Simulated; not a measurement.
## What a trial cell of SiS3 relaxes into

Level of theory: DFT PBE, scalar-relativistic, plane waves, PAW. Cutoff 420 eV, Γ-centred k mesh, Gaussian smearing, no spin polarisation in the final step.

SiS3 was placed on the BiF3 (D0_3) structure type (Fm-3m, No. 225), with Si in place of Bi, S in place of F, at a guessed volume.

```yaml
crystal:
  lattice:
    - [0.00000, 3.54547, 3.54547]
    - [3.54547, 0.00000, 3.54547]
    - [3.54547, 3.54547, 0.00000]
  atoms:
    - { symbol: Si, position: [0.00000, 0.00000, 0.00000] }
    - { symbol: S, position: [0.50000, 0.50000, 0.50000] }
    - { symbol: S, position: [0.25000, 0.25000, 0.25000] }
    - { symbol: S, position: [0.75000, 0.75000, 0.75000] }
```

Cell and atoms relax at zero pressure; the relaxation can't lower the symmetry of the start. After a coarse first stage the cell is made exact in the group found at 0.06 Å.

Formation energies are uncorrected and refer to the elements' standard structures at the same level.

What does it relax into?

It keeps Fm-3m (No. 225). The result has the BiF3 (D0_3) structure. Conventional cell: a = 6.281 Å. Si is coordinated by 8 S at 2.72 Å and 6 S at 3.14 Å; S on Wyckoff site b (1 atom of the primitive cell) has 8 S at 2.72 Å and 6 Si at 3.14 Å; S on Wyckoff site c (2 atoms of the primitive cell) is coordinated by 4 S at 2.72 Å, 4 Si at 2.72 Å and 6 S at 3.14 Å.

```
Si S
1.0
     0.00000    3.14063    3.14063
     3.14063    0.00000    3.14063
     3.14063    3.14063    0.00000
Si S
1 3
Direct
  0.00000 0.00000 0.00000
  0.50000 0.50000 0.50000
  0.25000 0.25000 0.25000
  0.75000 0.75000 0.75000
```

What are its volume, energy, density and gap?

The volume per atom is 15.49 Å³. The density is 3.33 g/cm³ and the energy over the elements is 0.78 eV/atom. The gap on the 12×12×12 mesh is 0 eV (a metal).

The final run used a 12×12×12 mesh on its 4-atom cell and 0.10 eV smearing. For metals, differences of a few meV/atom aren't resolved. Symmetry constrained the relaxation, so the result can be a saddle point. The steps took about 25 core-seconds in all.

Hardware used for the timed run behind this: 10 threads of Intel Xeon Platinum 8259CL (Skylake/Cascade Lake). The host was shared with other jobs. The program was a development build.
